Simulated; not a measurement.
Run record: BeBr₂

BeBr₂ is taken as a generated cell with substituted elements and displaced atoms (not relaxed), 9 atoms in the cell.

Method: DFT, PBE, PAW, plane waves, scalar-relativistic (development build ahead of 0.2.0).

Input file:

```yaml
crystal:
  lattice:
    - [6.461539, -0.00851, 0.053968]
    - [-3.238139, 5.730369, -0.033296]
    - [0.059689, -0.008061, 7.050556]
  atoms:
    - { symbol: Be, position: [0.447492, 0.974945, 0.326151] }
    - { symbol: Be, position: [0.006046, 0.479326, 0.675008] }
    - { symbol: Be, position: [0.526347, 0.515251, 0.014654] }
    - { symbol: Br, position: [0.400045, 0.274366, 0.205327] }
    - { symbol: Br, position: [0.745552, 0.167293, 0.556859] }
    - { symbol: Br, position: [0.831823, 0.596839, 0.891084] }
    - { symbol: Br, position: [0.276337, 0.435039, 0.799775] }
    - { symbol: Br, position: [0.13778, 0.732298, 0.45588] }
    - { symbol: Br, position: [0.591652, 0.851002, 0.123828] }
hamiltonian:
  xc: pbe
  pseudopotentials: { kind: paw }
basis:
  ecutwfc: 420
kpoints:
  mp_grid: { grid: [4, 4, 3] }
scf:
  occupations: { method: fermi_dirac, width: 0.02 }
  lower_state_search: "off"
  algorithm: density_mixing
  max_iter: 50
  mixing: { algorithm: broyden, ndim: 16, beta: 0.5, preconditioner: none }
output:
  forces: true
  stress: true
```

Command:
```sh
dft run input.yaml --threads 2 --pin off --max-ram 5120MiB --backend cpu --events-out ev --progress --plain --runs-dir out
```

Output (shortened):

```
Pseudopotentials: kind: paw
Pseudopotential: Be, paw, valence charge 2, recommended cutoff 420 eV (normal), Be.paw
Pseudopotential: Br, paw, valence charge 7, recommended cutoff 420 eV (normal), Br.paw
Functional definition: PBE
Crystal: 9 atoms, lattice volume = 260.848 Å³
Basis set: ecut = 420 eV, 5061 PW (Γ), exchange–correlation on 90×90×96 points (8 copies of the dense FFT grid, shifted against one another)
Bands: 33, of which v1, the nominal top of the filled ones, is band 24 counted from 1 (23 counted from 0)
Symmetry: 1 space group operations
Space group: P1 (ITA 1), of the structure as read, at distance tolerance 6.4e-5 Å
k-points: 26 of 48 (time reversal used)
Non-local potential: Be, projectors of the file, l = 0: 2, l = 1: 2, l = 2: 1
Non-local potential: Br, projectors of the file, l = 0: 2, l = 1: 2, l = 2: 2
Initial density: superposition of atomic densities (neutral atoms: chi_scale 0, normalization atom), corrected by the library's trained network
Initial wavefunctions: pseudopotential atomic-orbital guess
Functional: x = pbe(κ = 0.804, μ = 0.2195149727645171), c = pbe(β = 0.06672455060314922)
SCF iter   1: F=—  HF=-16984.394579 eV  |F-HF|=—  |Δ(HF+E_count)|=         —  Δρ=9.09e-4  dr2=1.59e-3  ethr=1.77e-3  ⟨swp⟩=11.0  Hψ=6081  notcnv=0  defer=1
SCF iter   2: F=—  HF=-16984.396011 eV  |F-HF|=—  |Δ(HF+E_count)|=   1.43e-3  Δρ=4.96e-4  dr2=5.02e-4  ethr=3.31e-6  ⟨swp⟩=3.2  Hψ=2272  notcnv=0  defer=83  κ⁻¹=1.0e0(r=1)
SCF iter   3: F=—  HF=-16984.396160 eV  |F-HF|=—  |Δ(HF+E_count)|=   1.49e-4  Δρ=2.75e-4  dr2=1.05e-4  ethr=1.05e-6  ⟨swp⟩=3.0  Hψ=1353  notcnv=0  defer=57  κ⁻¹=7.3e-2(r=2)
automatic band count: iteration 3 solves 32 bands in place of 33: the levels show a gap, and the empty bands left out lie too high to hold charge; the band table lists the bands solved (type scf.n_extra_bands for more)
SCF iter   4: F=—  HF=-16984.396289 eV  |F-HF|=—  |Δ(HF+E_count)|=   1.29e-4  Δρ=5.54e-5  dr2=1.13e-5  ethr=2.18e-7  ⟨swp⟩=2.1  Hψ=1263  notcnv=0  defer=57  κ⁻¹=1.7e-2(r=3)
SCF iter   5: F=—  HF=-16984.396279 eV  |F-HF|=—  |Δ(HF+E_count)|=   1.00e-5  Δρ=2.78e-5  dr2=1.88e-6  ethr=2.36e-8  ⟨swp⟩=2.0  Hψ=1228  notcnv=0  defer=57  κ⁻¹=1.8e-3(r=4)
SCF iter   6: F=—  HF=-16984.396280 eV  |F-HF|=—  |Δ(HF+E_count)|=   7.29e-7  Δρ=8.41e-6  dr2=1.16e-7  ethr=3.92e-9  ⟨swp⟩=2.5  Hψ=1456  notcnv=0  defer=57  κ⁻¹=2.7e-4(r=5)
SCF iter   7: F=-16984.396280 eV  HF=-16984.396280 eV  |F-HF|=3.49e-9  |Δ(HF+E_count)|=   1.55e-7  Δρ=1.86e-6  dr2=7.49e-9  ethr=2.08e-10  ⟨swp⟩=5.0  Hψ=3275  notcnv=0
SCF 1 converged in 7 iterations: F = -16984.396280 eV  dr2 = 7.49e-9
  greatest PAW one-centre occupation: 0.913 electrons in one spin orbital (limit 2), on the Br atom at site 8 (counted from 0), in its partial waves of l = 0
SCF converged after 7 iterations
Stability not checked: this state was not tested for a lower state beside it, because the mixer in use, unlike msr1, does not test its closes by its own steps (another_mixer; see scf.mixing.algorithm and scf.lower_state_search)
Free energy (F): -16984.396280 eV
Harris-Foulkes:  -16984.396280 eV  (|F-HF|=3.49e-9)
Internal energy: -16984.396280 eV  (E = F + TS)
E sigma→0 (E₀):  -16984.396280 eV
Fermi energy:    3.077480 eV
--- Per-component energies (eV) ---
  E_band       = -211.333637
  E_kinetic    = 867.955773
  E_local      = -1790.818516  (includes V_loc(G=0)·N_el)
  E_nonlocal   = 438.286571
  E_hartree    = 516.116757
  E_xc         = -1647.965026
  E_vxc        = -685.512225  (∫ρ·V_xc dr)
  E_paw        = -13658.211373  (= ΣΔE_a)
  E_vpaw       = -73.478897  (= ΣTr[D̂ρ^β])
  E_aug_tail   = -0.000003  (compensation charges beyond the density's cutoff)
  E_ewald      = -1709.760464
  E_smearing   = -0.000000  (= −TS)
  E_closure    = -0.000000  (closes the sum)
  Σ components = -16984.396280   (vs F -16984.396280, Δ=0.00e0)
--- Forces (eV/Å), atoms counted from 1 ---
  atom   1  Be     0.42832041     1.04882080     0.20487352
  atom   2  Be    -0.25263397     0.02370790     0.46670146
  atom   3  Be    -1.08054591     0.89617884    -0.47939769
  atom   4  Br    -0.29273177    -2.36709719     2.47065261
  atom   5  Br    -0.15643563    -1.10690459    -0.20414162
  atom   6  Br     2.38646545     1.07747218    -0.69886543
  atom   7  Br    -0.44317718    -0.74319159    -1.12872706
  atom   8  Br    -0.93247344     0.22546100    -0.41383616
  atom   9  Br     0.34320168     0.94557514    -0.21725261
  max |Σ_I F_I| component: 2.25e-5 eV/Å
--- Stress (GPa, compression-positive) ---
        4.876392       1.039950      -1.150078
        1.039952       4.730432      -1.438096
       -1.150078      -1.438098       5.224528
  P = ⅓ Tr σ = 4.9438 GPa (49.438 kbar)
```

Gaps of semilocal functionals run low against measured ones.

The run took 4.5 s on 2 threads of Intel(R) Xeon(R) 6975P-C (Granite Rapids), on a shared host, peak memory 0.55 GiB.
